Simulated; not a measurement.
Relaxed sheet of MoSe2 (a trial structure of the 1T type):

```xyz
3
Lattice="3.2361 0.0000 0.0000 -1.6180 2.8025 0.0000 0.0000 0.0000 32.0000" Properties=species:S:1:pos:R:3 pbc="T T F"
Mo    0.0000    0.0000   16.0000
Se    0.0000    1.8683   17.7346
Se    1.6180    0.9342   14.2654
```

Method: DFT PBE+D3(BJ), scalar-relativistic, plane waves, PAW. Settings: cutoff 420 eV, Γ-centred mesh 18×18×1 on the computed 3-atom cell, Gaussian smearing of 0.10 eV; no spin polarisation. The sheet is isolated along c (Coulomb cut-off).

Atoms relax at each strain; stress is positive in compression. Unstrained: gap none (metal or semimetal), thickness 3.469 Å.

**Question.** How does it respond to biaxial strain of -4, -2, +2, +4, +7 %?

**Answer.**
| strain (%) | ΔE (meV/cell) | σxx (N/m) | σyy (N/m) | gap | thickness (Å) |
| --- | --- | --- | --- | --- | --- |
| -4 | 115.9 | 5.75 | 5.75 | none (metal or semimetal) | 3.581 |
| -2 | 26.7 | 2.54 | 2.54 | none (metal or semimetal) | 3.525 |
| +2 | 24.1 | -1.95 | -1.95 | none (metal or semimetal) | 3.411 |
| +4 | 88.3 | -3.35 | -3.35 | none (metal or semimetal) | 3.347 |
| +7 | 230.0 | -4.60 | -4.60 | none (metal or semimetal) | 3.241 |

Cost: 6 runs of about 4.8 core-minutes in all, on Intel Xeon 6975P-C (Granite Rapids) (shared hosts).